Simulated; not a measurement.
# Th2TeN2 in the La2O2Te-type structure

Computed with an electronic-structure code (plane waves, PAW, 420 eV cutoff): PBE with spin–orbit coupling, two-component spinors, 8×8×8 k-mesh, Gaussian smearing of 0.05 eV. The datasets are the program's generated set soft_2.

```
CELL_PARAMETERS angstrom
-2.05150 2.05150 6.56726
2.05150 -2.05150 6.56726
2.05150 2.05150 -6.56726
ATOMIC_POSITIONS crystal
Th 0.33666 0.33666 0.00000
Th 0.66334 0.66334 0.00000
N 0.75000 0.25000 0.50000
N 0.25000 0.75000 0.50000
Te 0.00000 0.00000 0.00000
```

The start was a prototype's sites filled with these elements; the Crystallography Open Database holds the compound in this structure.

The cell has space group I4/mmm (read at 0.01 Å). In it the stress is 0.07, 0.07, 0.07, 0.00, 0.00, 0.00 GPa and the largest force component 0.000 eV/Å. Each change below starts from this cell, without further relaxation. Stress is in GPa, positive in compression, in the order xx, yy, zz, yz, xz, xy; energies are counted from the cell above.

Problem. What happens when atom 2 (Th) is moved by 0.02 Å along x?

Solution. The energy changes by 1.7 meV per cell, and the force on it along the shift is -0.168 eV/Å (−F/u = 8.40 eV/Å²). Stress: 0.09, 0.08, 0.09, 0.00, 0.38, 0.00.
```
atom  Fx (eV/Å)     Fy      Fz
 Th1      0.051  0.000   0.002
 Th2     -0.168  0.000  -0.005
  N3      0.067  0.000   0.004
  N4      0.049  0.000   0.000
 Te5      0.002  0.000  -0.001
```
In a harmonic crystal the energy would rise by −½F·u = ½ × 8.40 × 0.02² eV = 1.7 meV, which matches.

Problem. What stress follows from an engineering strain of -1 % in yz, atoms carried along?

Solution. 0.08, 0.09, 0.09, 0.62, 0.00, 0.00 GPa; the energy changes by 2.1 meV per cell.
```tsv
atom	Fx (eV/Å)	Fy	Fz
Th1	0.000	0.130	0.002
Th2	0.000	-0.130	-0.002
N3	0.000	-0.012	-0.001
N4	0.000	0.012	0.001
Te5	0.000	0.000	0.000
```
The change of the stress over the strain gives a clamped-atom stiffness of about 62 GPa for this component.
In a harmonic crystal the energy would rise by V(½Cε² − σ₀ε), with σ₀ the stress of the unstrained cell, = 2.1 meV, which matches.

The restoring force on the displaced thorium is balanced mainly by the two nitrogens and the other thorium, while tellurium takes up only 0.002 eV/Å. This fits a structure of fluorite-like Th–N slabs separated by telluride layers, with short, polar bonds between formally tetravalent thorium and nitride. N3, whose bonds to the moved atom have a component along the shift, responds more strongly than N4, but the sizeable force on N4 shows that simple bond stretching is not the whole account. The tiny tellurium response does not prove a negligible Th–Te interaction: the shift repeats in every cell, so stretching and transverse contributions from several neighbours can cancel.

Shear pushes the two thorium atoms in opposite directions and leaves tellurium force-free, as inversion symmetry requires. Letting the atoms respond would therefore lower the stiffness below 62 GPa. The positive curvatures show resistance to these two distortions only, leaving phonons away from the zone centre untested.

Time and hardware: 3 timed runs behind this (inputs of 5 atoms) took 28 to 67 s of wall time each, on 8 threads (processor not recorded). The program was a development build.
